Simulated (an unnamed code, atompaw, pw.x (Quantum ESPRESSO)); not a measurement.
**B (Z = 5): does the PAW (atompaw) potential hold in the solid?**

atompaw 4.2.0.5 input, output lines left out:

```
B 5
GGA-PBE scalarrelativistic loggrid 1500 logderivrange -3 5 201
2 2 0 0 0 0
2 1 1
0 0 0
c
v
v
2
3.00 2.90 2.55 2.65
y
-0.35
n
y
0.3
n
y
0.2
n
custom polynom gramschmidtortho sinc
3 0 ultrasoft
3.00
3.00
3.00
3.00
3.00
```

Atomic tests: cutoffs needed: 6 Ry and 8 Ry (the cutoffs (Ry, on a coarse ladder) from which the occupation-weighted sum of valence levels, in a spherical-Bessel basis at the reference potential, stays within 10 and 1 mRy of its value at 400 Ry); ghost test: no extra level below or beside the all-electron valence levels (s, p, d, f tested) (spherical-Bessel basis up to 400 Ry, 20 bohr box); lowest eigenvalue of the overlap operator: 0.93 (s channel).

Crystal test: fcc B in pw.x 7.5, no spin, 18³ k-points, Fermi–Dirac smearing 0.01 Ry, cutoffs 40/400 Ry. The reference is all-electron LAPW (unnamed code) with the same functional, mesh and smearing; V0 and B0 come from Birch–Murnaghan fits to the pressures at five volumes. Errors are pseudo minus all-electron; Δ is the rms difference of the E(V) curves that follow from these fits, minima aligned, over ±6 % about the mean V0. Mesh and smearing are coarse, so the numbers serve the comparison and aren't converged zero-temperature values; the lattice is a test structure that the element need not adopt.

```csv
V (Å³/atom),P all-electron (GPa),P pseudo (GPa)
5.603,14.83,65.86
5.751,6.76,51.05
5.898,-0.40,38.13
6.045,-6.74,26.86
6.193,-12.37,17.01
```

All-electron: a0 = 2.867 Å (V0 = 5.89 Å³/atom), B0 = 270.8 GPa.

Pseudopotential: mean pressure error (GPa): +39.37. The pressure does not cross zero within the volumes sampled, so no fit is given. The largest radius (3.00 bohr) exceeds half the bond length (1.92 bohr), so the spheres overlap, which is one possible source of error among others. This is a poor potential for the solid.

Problem. At the middle volume, how do free energy and pressure move when the wave cutoff is lowered (ecutrho held at 400 Ry)?

Solution.

| cutoff (Ry) | shift of F (meV/atom) | shift of P (GPa) |
| --- | --- | --- |
| 18 | +0.3 | +0.00 |
| 24 | +0.1 | -0.00 |
| 32 | +0.0 | -0.00 |

The 8 pw.x runs together took about 39 s on one core of a shared server CPU.
